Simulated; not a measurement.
Method: DFT PBE, scalar-relativistic, plane waves, PAW. All cells share a 420 eV cutoff and Γ-centred k meshes spaced about 0.3 Å⁻¹ or finer (0.25 for metals, 2π included). No spin polarisation in the final relaxations.

All energies are static (0 K, no zero-point motion). All come from trial cells, and lower structures may exist.

Question: These unrelaxed guesses for Hf2ZrGe2 are each relaxed within their symmetry. Order them by the energy at which they end, lowest first.
A.

```
CELL_PARAMETERS angstrom
5.00500 -5.00500 0.00000
5.00500 5.00500 0.00000
0.00000 0.00000 3.68000
ATOMIC_POSITIONS crystal
Zr 0.68100 0.68100 0.50000
Zr 0.31900 0.31900 0.50000
Hf 0.50000 0.00000 0.00000
Hf 0.81900 0.18100 0.50000
Hf 0.18100 0.81900 0.50000
Hf 0.00000 0.50000 0.00000
Ge 0.12500 0.12500 0.00000
Ge 0.87500 0.87500 0.00000
Ge 0.62500 0.37500 0.00000
Ge 0.37500 0.62500 0.00000
```

B.

```
CELL_PARAMETERS angstrom
6.89281 0.00000 0.00000
0.00000 6.89281 0.00000
0.00000 0.00000 3.97801
ATOMIC_POSITIONS crystal
Zr 0.00000 0.00000 0.00000
Zr 0.50000 0.50000 0.00000
Hf 0.17917 0.67917 0.50000
Hf 0.32083 0.17917 0.50000
Hf 0.82083 0.32083 0.50000
Hf 0.67917 0.82083 0.50000
Ge 0.38147 0.88147 0.00000
Ge 0.11853 0.38147 0.00000
Ge 0.61853 0.11853 0.00000
Ge 0.88147 0.61853 0.00000
```

C.

```
CELL_PARAMETERS angstrom
-1.92500 2.75000 4.25000
1.92500 -2.75000 4.25000
1.92500 2.75000 -4.25000
ATOMIC_POSITIONS crystal
Zr 0.00000 0.00000 0.00000
Hf 0.70500 0.20500 0.50000
Hf 0.29500 0.79500 0.50000
Ge 0.30000 0.50000 0.80000
Ge 0.70000 0.50000 0.20000
```

Answer: A (ends in Cmmm, 0 meV/atom), B (ends in P4/mbm, 22 meV/atom), C (ends in Immm, 235 meV/atom).

Spin–orbit coupling, which can matter for Hf, is left out. With atoms moved at random, Cmmm and P4/mbm came back. Without a clear test, and held by symmetry: Immm. Some types were kept out of the candidates beforehand, so the set may lack a known form.

Time and hardware: 6 of the runs behind this (PBE cell relaxation; inputs of 5 to 10 atoms) needed 19 s to 1.9 min of wall time each (median 48 s), on one thread of AMD EPYC 9R45 (Zen 5). Launch command: `dft run input.yaml --threads 1 --pin off --max-ram 2560MiB --backend cpu --events-out ev --progress --plain --runs-dir out`. The hosts were shared, so the times are rough. The program was a development build.
